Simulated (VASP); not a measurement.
# KCl (Fm-3m) in VASP: settings compared

The runs below take KCl through single point, with PBE+D3(BJ), PBE.

All numbers are computed with VASP 6.6.1; they aren't measurements. Logs are shortened: lines on timing, memory, paths and dates and some standing lists are left out, and cuts for length are marked.

**The experiment to reproduce.**

A printed reference work, monograph reports, for a bulk crystal of KCl: band gap 8.68 eV.

How close the calculation comes is told below.

**1. The cell of the first run**

It takes space group Fm-3m (No. 225, cubic). Conventional cell: a = 6.381 Å, b = 6.381 Å, c = 6.381 Å, α = 90.00°, β = 90.00°, γ = 90.00°. Within 4.2 Å of K (site symmetry m-3m) lie 6 Cl at 3.19 Å. Within 4.2 Å of Cl (site symmetry m-3m) lie 6 K at 3.19 Å.

**2. Single point, PBE+D3(BJ)**

Input file INCAR:

```
PREC     = Accurate       # precision mode
ENCUT    = 500            # plane-wave cutoff, eV
EDIFF    = 1E-6           # SCF threshold, eV
ISMEAR   = 0              # smearing method
SIGMA    = 0.05           # smearing width, eV
LREAL    = False          # projectors in reciprocal space
LASPH    = True           # aspherical terms in the spheres
NELM     = 120            # most SCF steps
ALGO     = Normal         # electronic algorithm
ISIF     = 2              # what is computed and relaxed
LWAVE    = False          # write WAVECAR
LCHARG   = False          # write CHGCAR
GGA      = PE             # functional
IVDW     = 12             # dispersion correction
NBANDS   = 15             # bands
GGA_COMPAT= False
```

Input file KPOINTS:

```
Automatic mesh
0
Gamma
  10 10 10
```

Input file POSCAR:

```
KCl
1.0
    0.0000000000      3.1907444516      3.1907444516
    3.1907444516      0.0000000000      3.1907444516
    3.1907444516      3.1907444516      0.0000000000
K Cl
1 1
Direct
    0.0000000000      0.0000000000      0.0000000000
    0.5000000000      0.5000000000      0.5000000000
```

Potentials or basis: VASP PAW PBE potentials, release 64 (K_sv, Cl).

Launch:

```bash
> cat potpaw_PBE.64/K_sv/POTCAR potpaw_PBE.64/Cl/POTCAR > POTCAR
> mpirun -np 1 vasp_std > vasp.out
```

OUTCAR:

```text
PREC = Accurate
   ENCUT = 500
   EDIFF = 1E-6
   ISMEAR = 0
   LREAL = False
   LASPH = True
   NELM = 120
   ISIF = 2
   GGA = PE
   IVDW = 12
 IVDW          = 12

 ion  position               nearest neighbor table
   1  0.000  0.000  0.000-   2 3.19   2 3.19   2 3.19   2 3.19   2 3.19   2 3.19
   2  0.500  0.500  0.500-   1 3.19   1 3.19   1 3.19   1 3.19   1 3.19   1 3.19

  LATTYP: Found a face centered cubic cell.
 ALAT       =     6.3814889032

  Lattice vectors:

 A1 = (   0.0000000000,   3.1907444516,   3.1907444516)
 A2 = (   3.1907444516,   0.0000000000,   3.1907444516)
 A3 = (   3.1907444516,   3.1907444516,   0.0000000000)

Analysis of symmetry for initial positions (statically):
=====================================================================
 Subroutine PRICEL returns:
 Original cell was already a primitive cell.

 Routine SETGRP: Setting up the symmetry group for a
 face centered cubic supercell.

 Subroutine GETGRP returns: Found 48 space group operations
 (whereof 48 operations were pure point group operations)
 out of a pool of 48 trial point group operations.

The static configuration has the point symmetry O_h .

Analysis of symmetry for dynamics (positions and initial velocities):
=====================================================================
 Subroutine PRICEL returns:
 Original cell was already a primitive cell.

 Routine SETGRP: Setting up the symmetry group for a
 face centered cubic supercell.

 Subroutine GETGRP returns: Found 48 space group operations
 (whereof 48 operations were pure point group operations)
 out of a pool of 48 trial point group operations.

The dynamic configuration has the point symmetry O_h .

 Subroutine INISYM returns: Found 48 space group operations
 (whereof 48 operations are pure point group operations),
 and found     1 'primitive' translations

----------------------------------------------------------------------------------------

                                     Primitive cell

  volume of cell :      64.9690

  direct lattice vectors                    reciprocal lattice vectors
     0.000000000  3.190744452  3.190744452    -0.156703242  0.156703242  0.156703242
     3.190744452  0.000000000  3.190744452     0.156703242 -0.156703242  0.156703242
     3.190744452  3.190744452  0.000000000     0.156703242  0.156703242 -0.156703242

  length of vectors
     4.512394078  4.512394078  4.512394078     0.271417977  0.271417977  0.271417977

  position of ions in fractional coordinates (direct lattice)
     0.000000000  0.000000000  0.000000000
     0.500000000  0.500000000  0.500000000

  ion indices of the primitive-cell ions
   primitive index   ion index
                 1           1
                 2           2

----------------------------------------------------------------------------------------

 KPOINTS: Automatic mesh

Automatic generation of k-mesh.
 Grid dimensions read from file:
 generate k-points for:   10   10   10

 Generating k-lattice:

  Cartesian coordinates                     Fractional coordinates (reciprocal lattice)
    -0.015670324  0.015670324  0.015670324     0.100000000  0.000000000  0.000000000
     0.015670324 -0.015670324  0.015670324     0.000000000  0.100000000  0.000000000
     0.015670324  0.015670324 -0.015670324     0.000000000  0.000000000  0.100000000

  Length of vectors
     0.027141798  0.027141798  0.027141798

  Shift w.r.t. Gamma in fractional coordinates (k-lattice)
     0.000000000  0.000000000  0.000000000

 Subroutine IBZKPT returns following result:
 ===========================================

 Found     47 irreducible k-points:

 Following reciprocal coordinates:
            Coordinates               Weight
  0.000000  0.000000  0.000000      1.000000
  0.100000  0.000000  0.000000      8.000000
  0.200000  0.000000  0.000000      8.000000
  0.300000  0.000000  0.000000      8.000000
  0.400000  0.000000  0.000000      8.000000
  0.500000  0.000000  0.000000      4.000000
[... 16 lines left out ...]
  0.300000  0.300000  0.000000      6.000000
  0.400000  0.300000  0.000000     24.000000
 [... further k-points ...]
   k-points           NKPTS =     47   k-points in BZ     NKDIM =     47   number of bands    NBANDS=     15
   number of dos      NEDOS =    301   number of ions     NIONS =      2
   total plane-waves  NPLWV =  46656
   dimension x,y,z NGX =    36 NGY =   36 NGZ =   36
   dimension x,y,z NGXF=    72 NGYF=   72 NGZF=   72
   ions per type =               1   1
   NGX,Y,Z   is equivalent  to a cutoff of  13.26, 13.26, 13.26 a.u.
   NGXF,Y,Z  is equivalent  to a cutoff of  26.53, 26.53, 26.53 a.u.
 SYSTEM =  unknown system
   PREC   = accura    normal or accurate (medium, high low for compatibility)
   ISTART =      0    job   : 0-new  1-cont  2-samecut
   ICHARG =      2    charge: 1-file 2-atom 10-const
   ISPIN  =      1    spin polarized calculation?
   LNONCOLLINEAR =      F non collinear calculations
   LSORBIT =      F    spin-orbit coupling
   LASPH  =      T    aspherical Exc in radial PAW
   ENCUT  =  500.0 eV  36.75 Ry    6.06 a.u.   8.23  8.23  8.23*2*pi/ulx,y,z
   NELM   =    120;   NELMIN=  2; NELMDL= -5     # of ELM steps
   EDIFF  = 0.1E-05   stopping-criterion for ELM
   LREAL  =      F    real-space projection
   EDIFFG = 0.1E-04   stopping-criterion for IOM
   NSW    =      0    number of steps for IOM
   IBRION =     -1    ionic relax: 0-MD 1-quasi-New 2-CG
   NFREE  =      0    steps in history (QN), initial steepest desc. (CG)
   ISIF   =      2    stress and relaxation
   ISYM   =      2    0-nonsym 1-usesym 2-fastsym
   POTIM  = 0.5000    time-step for ionic-motion
   TEBEG  =    0.0;   TEEND  =   0.0 temperature during run
   PSTRESS=    0.0 pullay stress
   NELECT =      16.0000    total number of electrons
   NUPDOWN=      -1.0000    fix difference up-down
   EMIN   =  10.00;   EMAX   =-10.00  energy-range for DOS
   EFERMI =   0.00;   METHOD = LEGACY
   ISMEAR =     0;   SIGMA  =   0.05  broadening in eV -4-tet -1-fermi 0-gaus
   EFERMI_NEDOS =   21; number of points for ismear=-14 and -15
   IALGO  =     38    algorithm
   IMIX   =      4    mixing-type and parameters
     AMIX     =   0.40;   BMIX     =  1.00
     AMIX_MAG =   1.60;   BMIX_MAG =  1.00
  volume/ion in A,a.u.               =      32.48       219.22
  Fermi-wavevector in a.u.,A,eV,Ry     =   1.026155  1.939151 14.326844  1.052993
  Thomas-Fermi vector in A             =   2.160033
   LORBIT       =      0    0 simple, 1 ext, 2 COOP (PROOUT), +10 PAW based schemes
   GGA     = PE    functional components
   LHFCALC =     F    Hartree Fock is set to
   AEXX    =    0.0000 exact exchange contribution
   IVDW    =    12    specifies the selected vdW correction
   LEPSILON=     F    determine dielectric tensor
   LRPA    =     F    only Hartree local field effects (RPA)
 non-spin polarized calculation
 Gauss-broadening in eV      SIGMA  =   0.05
  energy-cutoff  :      500.00
  volume of cell :       64.97
 maximum number of plane-waves:      1676
 NGX is ok and might be reduce to    36

 number of electron      15.9999998 magnetization

 Free energy of the ion-electron system (eV)
  ---------------------------------------------------
  ext. energy  EPLUGINS =         0.00000000
  ---------------------------------------------------
  free energy    TOTEN  =        -6.81079324 eV

  energy without entropy =       -6.81079324  energy(sigma->0) =       -6.81079324

 E-fermi :  -1.7532     XC(G=0):  -7.3695

 val. band max:       -2.0033323071   @ k =   0.0000   0.0000   0.0000
 cond. band min:       3.0416537104   @ k =   0.0000   0.0000   0.0000
 fundamental gap:      5.0449860175
 Fermi energy:        -1.7532054312

 k-point     1 :       0.0000    0.0000    0.0000
  band No.  band energies     occupation
      1     -29.3060      2.00000
      2     -14.0759      2.00000
      3     -12.7657      2.00000
      4     -12.7657      2.00000
      5     -12.7657      2.00000
      6      -2.0033      2.00000
      7      -2.0033      2.00000
      8      -2.0033      2.00000
      9       3.0417      0.00000
     10       6.3503      0.00000
     11       6.3503      0.00000
     12       6.3503      0.00000
     13       7.2040      0.00000
     14       7.2040      0.00000
     15      10.8259      0.00000

 k-point     2 :       0.1000    0.0000    0.0000
  band No.  band energies     occupation
      1     -29.3052      2.00000
      2     -14.0946      2.00000
      3     -12.7665      2.00000
      4     -12.7665      2.00000
      5     -12.7426      2.00000
      6      -2.1206      2.00000
      7      -2.0330      2.00000
      8      -2.0330      2.00000
      9       3.2768      0.00000
     10       6.2657      0.00000
     11       6.4708      0.00000
     12       6.4708      0.00000
     13       7.3316      0.00000
     14       7.3316      0.00000
     15      11.1958      0.00000

 k-point     3 :       0.2000    0.0000    0.0000
  band No.  band energies     occupation
      1     -29.3031      2.00000
      2     -14.1407      2.00000
      3     -12.7686      2.00000
      4     -12.7686      2.00000
      5     -12.6846      2.00000
      6      -2.3966      2.00000
      7      -2.1089      2.00000
      8      -2.1089      2.00000
      9       3.8850      0.00000
     10       6.1349      0.00000
     11       6.8199      0.00000
     12       6.8199      0.00000
     13       7.6953      0.00000
     14       7.6953      0.00000
     15      11.7265      0.00000
[... 343 lines left out ...]
 k-point    23 :       0.3000    0.3000    0.0000
  band No.  band energies     occupation
      1     -29.2988      2.00000
      2     -14.1003      2.00000
      3     -12.7964      2.00000
      4     -12.7964      2.00000
      5     -12.7233      2.00000
      6      -2.6508      2.00000
      7      -2.1576      2.00000
      8      -2.1576      2.00000
      9       4.8934      0.00000
     10       5.0142      0.00000
     11       7.7777      0.00000
     12       8.2826      0.00000
     13       8.2826      0.00000
     14       8.4633      0.00000
     15       9.9496      0.00000

 k-point    24 :       0.4000    0.3000    0.0000
  band No.  band energies     occupation
      1     -29.2971      2.00000
      2     -14.0830      2.00000
      3     -12.8093      2.00000
      4     -12.8010      2.00000
      5     -12.7444      2.00000
      6      -2.6743      2.00000
      7      -2.2293      2.00000
      8      -2.1969      2.00000
      9       4.9359      0.00000
     10       5.4374      0.00000
     11       8.0209      0.00000
     12       8.2668      0.00000
     13       8.7078      0.00000
     14       8.8046      0.00000
     15       9.3725      0.00000

 [... further k-points ...]

------------------------ aborting loop because EDIFF is reached ----------------------------------------

 Edisp (eV)   -0.37198

 E8    (eV) :    -0.1692

  FORCE on cell =-STRESS in cart. coord.  units (eV):
  Direction    XX          YY          ZZ          XY          YZ          ZX
  --------------------------------------------------------------------------------------
  -------------------------------------------------------------------------------------
  Total      -0.36820    -0.36820    -0.36820    -0.00000    -0.00000     0.00000
  in kB      -9.07996    -9.07996    -9.07996    -0.00000    -0.00000     0.00000
  external pressure =       -9.08 kB  Pullay stress =        0.00 kB

 VOLUME and BASIS-vectors are now :
 -----------------------------------------------------------------------------
  energy-cutoff  :      500.00
  volume of cell :       64.97
      direct lattice vectors                 reciprocal lattice vectors
     0.000000000  3.190744452  3.190744452    -0.156703242  0.156703242  0.156703242
     3.190744452  0.000000000  3.190744452     0.156703242 -0.156703242  0.156703242
     3.190744452  3.190744452  0.000000000     0.156703242  0.156703242 -0.156703242

 POSITION                                       TOTAL-FORCE (eV/Angst)
 -----------------------------------------------------------------------------------
      0.00000      0.00000      0.00000        -0.000000      0.000000     -0.000000
      3.19074      3.19074      3.19074         0.000000      0.000000      0.000000
 -----------------------------------------------------------------------------------
    total drift:                                0.000000      0.000000      0.000000

  FREE ENERGIE OF THE ION-ELECTRON SYSTEM (eV)
  ---------------------------------------------------
  free  energy   TOTEN  =        -7.1827734455 eV

  energy  without entropy=       -7.1827734455  energy(sigma->0) =       -7.18277345
```

Wall time 34 s (1 thread of Intel Xeon 8481C, shared host); peak memory 0.23 GiB.

What came out:

```
Free energy                : -7.1828 eV
Pressure                   : -0.9 GPa
Band gap on the k mesh     : 5.04 eV
Dispersion energy per atom : -0.186 eV
```

Levels at points of the mesh, in eV from the valence-band top:
```csv
k point,band 6,band 7,band 8,band 9,band 10,band 11
"(0.00, 0.00, 0.00)",0.00,0.00,0.00,5.04,8.35,8.35
"(0.50, 0.00, 0.00)",-0.98,-0.29,-0.29,7.47,8.43,10.39
"(0.50, 0.50, 0.00)",-0.63,-0.21,-0.21,6.56,8.16,9.83
```

**3. Single point, PBE**

Input file INCAR:

```
SYSTEM = KCl
PREC = Accurate ; ENCUT = 500
EDIFF = 1E-6 ; ISMEAR = 0
SIGMA = 0.05 ; LREAL = .FALSE.
LASPH = .TRUE. ; NELM = 120
ALGO = Normal ; ISIF = 2
LWAVE = .FALSE. ; LCHARG = .FALSE.
GGA = PE ; NBANDS = 15
GGA_COMPAT = .FALSE.
```

Input file KPOINTS:

```
regular mesh
0
G
  15 15 15
  0 0 0
```

POSCAR is that of step 2.

Potentials or basis: VASP PAW PBE potentials, release 64 (K_sv, Cl).

Launch:

```bash
> cat potpaw_PBE.64/K_sv/POTCAR potpaw_PBE.64/Cl/POTCAR > POTCAR
> mpirun -np 1 vasp_std > vasp.out
```

Wall time 92 s (1 thread of Intel Xeon 8481C, shared host); peak memory 0.27 GiB.

Results (log left out):

```yaml
Free_energy: -6.8108 eV
Pressure: 0.0 GPa
Band_gap_on_the_k_mesh: 5.04 eV
```

Levels at points of the mesh, in eV from the valence-band top:
```csv
k point,band 6,band 7,band 8,band 9,band 10,band 11
"(0.00, 0.00, 0.00)",0.00,0.00,0.00,5.04,8.35,8.35
```

Caveat: an odd mesh through Γ misses points on the zone boundary, where band edges can lie.

**4. Single point, PBE**

Input file INCAR:

```
PREC = Accurate ; ENCUT = 500
EDIFF = 1E-6 ; ISMEAR = 0
SIGMA = 0.05 ; LREAL = False
LASPH = True ; NELM = 120
ALGO = Normal ; ISIF = 2
LWAVE = False ; LCHARG = False
GGA = PE ; NBANDS = 15
GGA_COMPAT = False
```

Input file KPOINTS:

```
regular mesh
0
Gamma
  10 10 10
```

POSCAR is that of step 3.

Launch:

```bash
> cat potpaw_PBE.64/K_sv/POTCAR potpaw_PBE.64/Cl/POTCAR > POTCAR
> mpirun -np 1 vasp_std > vasp.out
```

Run time: 48 s. Hardware: 1 thread of Intel Xeon (Emerald Rapids), shared host; peak memory 0.22 GiB.

Results (log left out):

* Free energy: -6.8108 eV
* Pressure: 0.0 GPa
* Band gap on the k mesh: 5.04 eV

Levels at points of the mesh, in eV from the valence-band top:
```tsv
k point	band 6	band 7	band 8	band 9	band 10	band 11
(0.00, 0.00, 0.00)	0.00	0.00	0.00	5.04	8.35	8.35
(0.50, 0.00, 0.00)	-0.98	-0.29	-0.29	7.47	8.43	10.39
(0.50, 0.50, 0.00)	-0.63	-0.21	-0.21	6.56	8.16	9.83
```

**5. The runs side by side**

| level | k mesh | gap on the mesh (eV) | pressure (GPa) |
| --- | --- | --- | --- |
| PBE+D3(BJ) | 10 × 10 × 10 | 5.04 | -0.9 |
| PBE | 15 × 15 × 15 | 5.04 | 0.0 |
| PBE | 10 × 10 × 10 | 5.04 | 0.0 |

Alike in all rows: task single point; potentials or basis VASP PAW PBE potentials, release 64 (K_sv, Cl); no spin polarisation; cell as given; cutoff (eV) 500; smearing gaussian 0.05 eV.

On the cell as given the gap runs from 5.04 eV (PBE) to 5.04 eV (PBE+D3(BJ)); the meshes differ, which moves gaps too. The pressure there spans -0.9 GPa (PBE+D3(BJ)) to 0.0 GPa (PBE); a positive pressure means that this level wants a larger cell, a negative one a smaller.

Caveats: an odd mesh through Γ misses points on the zone boundary, where band edges can lie (at least some runs).

Absolute energies hang on the potentials; compare differences alone.

**6. Against experiment**

Step 2. A measured gap of KCl is 8.68 eV (a printed reference work, monograph); the calculated 5.04 eV misses it by -3.63 eV. The value is that of PBE+D3(BJ) on a finite k mesh, which can miss the band edges, without temperature or zero-point motion. Semilocal functionals fall short of measured gaps as a rule.

Step 3. Against the measured gap of KCl, 8.68 eV (a printed reference work, monograph), the calculated 5.04 eV is off by -3.64 eV. The value is that of PBE on a finite k mesh, which can miss the band edges, without temperature or zero-point motion. Semilocal functionals fall short of measured gaps as a rule.

Step 4. A measured gap of KCl is 8.68 eV (a printed reference work, monograph); the calculated 5.04 eV misses it by -3.63 eV. The value is that of PBE on a finite k mesh, which can miss the band edges, without temperature or zero-point motion. Semilocal functionals fall short of measured gaps as a rule.
